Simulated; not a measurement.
ThN in the PtS-type structure

Method: LDA, scalar-relativistic; no spin polarisation; PAW, 420 eV, 8×8×6 k-mesh, Gaussian smearing of 0.05 eV. The datasets are the program's generated set soft_2.

```yaml
crystal:
  lattice:
    - [3.69388, 0.00000, 0.00000]
    - [0.00000, 3.69388, 0.00000]
    - [0.00000, 0.00000, 5.92079]
  atoms:
    - { symbol: Th, position: [0.00000, 0.50000, 0.00000] }
    - { symbol: Th, position: [0.50000, 0.00000, 0.50000] }
    - { symbol: N, position: [0.00000, 0.00000, 0.25000] }
    - { symbol: N, position: [0.00000, 0.00000, 0.75000] }
```

This is a trial structure; measured cells of the compound in the Crystallography Open Database are in space group Fm-3m (rock salt).

The cell has space group P4_2/mmc (read at 0.01 Å). In it the stress is -0.09, -0.09, -0.02, 0.00, 0.00, 0.00 GPa and the largest force component 0.000 eV/Å. Each change below starts from this cell, without further relaxation. Stress is in GPa, positive in compression, in the order xx, yy, zz, yz, xz, xy; energies are counted from the cell above and are free energies with the smearing's entropy, which match forces and stress in a metal.

Task: What happens when atom 2 (Th) is moved by 0.02 Å along z?

Result: The energy changes by 2.4 meV per cell, and the force on it along the shift is -0.241 eV/Å (−F/u = 12.05 eV/Å²). Stress: -0.06, -0.08, -0.01, 0.00, 0.00, 0.00.
```
atom  Fx (eV/Å)     Fy      Fz
 Th1      0.000  0.000   0.128
 Th2      0.000  0.000  -0.241
  N3      0.000  0.000   0.054
  N4      0.000  0.000   0.059
```
In a harmonic crystal the energy would rise by −½F·u = ½ × 12.05 × 0.02² eV = 2.4 meV, which matches.

Task: What stress follows from an engineering strain of 1 % in yy, atoms carried along?

Result: -0.34, -2.93, -0.93, 0.00, 0.00, 0.00 GPa; the energy changes by 7.7 meV per cell.
| atom | Fx (eV/Å) | Fy | Fz |
| --- | --- | --- | --- |
| Th1 | 0.000 | 0.000 | 0.000 |
| Th2 | 0.000 | 0.000 | 0.000 |
| N3 | 0.000 | 0.000 | -0.094 |
| N4 | 0.000 | 0.000 | 0.094 |
The change of the stress over the strain gives a clamped-atom stiffness of about 284 GPa for this component, a secant value that lies under the elastic constant in tension and over it in compression, by several per cent for each per cent of strain.
In a harmonic crystal the energy would rise by V(½Cε² − σ₀ε), with σ₀ the stress of the unstrained cell, = 7.6 meV, which matches.

These numbers lack spin–orbit coupling.

Cost: 3 timed runs behind this (LDA single point; inputs of 4 atoms) needed 4.9 to 14 s of wall time each, on 4 threads of Arm Neoverse N1. Launch command: `dft run input.yaml --threads 4 --pin off --max-ram 4096MiB --backend cpu --events-out ev --progress --plain --runs-dir out`. The hosts were shared, and the program was a development build.
